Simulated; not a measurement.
The cell is B4Sb3P, ordered on the zincblende lattice (Pmm2) with 8 atoms a cell; cell and atoms were relaxed with r2SCAN. Space group Pmm2 (No. 25), orthorhombic; a = 3.582 Å, b = 7.181 Å, c = 5.070 Å in the conventional setting, 16.31 Å³ an atom. P is surrounded by 4 B at 1.98–2.09 Å; B is surrounded by 2 P at 2.09 Å and 2 Sb at 2.27 Å; Sb is surrounded by 4 B at 2.22–2.27 Å; B is surrounded by 1 P at 1.98 Å and 3 Sb at 2.25–2.31 Å; Sb is surrounded by 4 B at 2.23–2.31 Å; B is surrounded by 4 Sb at 2.22–2.23 Å.

3 runs of a plane-wave code on this cell differ in the functional (and in the settings that go with it). Levels are in eV from each run's valence top; v1 is the last filled band, c1 the first empty one.

Run A, mean stress -1.5 GPa (compression positive):
```
point     v5     v3     v1    c1    c2    c3
    Γ  -2.49  -0.29   0.00  1.78  2.33  3.96
    X  -4.40  -3.96  -1.70  1.86  1.99  2.48
    S  -4.43  -4.03  -3.53  3.33  3.36  3.42
    Y  -3.23  -2.29  -0.19  2.13  3.32  4.47
    Z  -2.47  -1.90  -1.46  2.02  2.55  3.51
    U  -5.31  -2.12  -1.50  3.05  3.61  4.95
```

Run B, mean stress +1.3 GPa (compression positive):
```
point     v5     v3     v1    c1    c2    c3
    Γ  -2.22  -0.32   0.00  0.54  1.01  2.51
    X  -3.97  -3.57  -1.52  0.67  0.79  1.18
    S  -4.02  -3.67  -3.19  2.02  2.04  2.07
    Y  -2.87  -2.11  -0.17  0.80  2.01  2.99
    Z  -2.21  -1.69  -1.28  0.70  1.27  2.10
    U  -4.78  -1.92  -1.32  1.64  2.14  3.43
```

Run C, mean stress -1.4 GPa (compression positive):
```
point     v5     v3     v1    c1    c2    c3
    Γ  -2.45  -0.31   0.00  1.09  1.64  3.26
    X  -4.35  -3.93  -1.67  1.19  1.32  1.80
    S  -4.38  -3.99  -3.49  2.64  2.68  2.73
    Y  -3.18  -2.26  -0.18  1.45  2.63  3.79
    Z  -2.43  -1.86  -1.43  1.34  1.87  2.83
    U  -5.24  -2.10  -1.47  2.37  2.93  4.24
```

**Question.** Match the runs to PBE, HSE06, PBE0.

**Answer.** A is PBE0, B is PBE, C is HSE06. In order of the gap: PBE 0.52, HSE06 1.08, PBE0 1.77 eV.

Simulation only: spin-unpolarised, and no claim that this is the phase found in nature.

No spin-orbit coupling is included; it can move band edges with weight on the heavy atoms by tenths of an eV.

The stress of a hybrid is loosely converged in these runs.

The meshes of the hybrids are coarse, so their gaps aren't converged to the digits shown.

Wall-clock times with 8 atoms in the input: PBE band structure, 18 s; PBE relaxation, 45 s; r2SCAN relaxation, 69 s; HSE06 single point, 92 s; PBE0 single point, 94 s. They ran on 4 threads of Arm Neoverse V2. Launch command: `dft run input.yaml --threads 4 --pin off --max-ram 6451MiB --backend cpu --events-out ev --progress --plain --runs-dir out`. Each time covers all that its run computed. The hosts were shared with other jobs. The program was a development build.
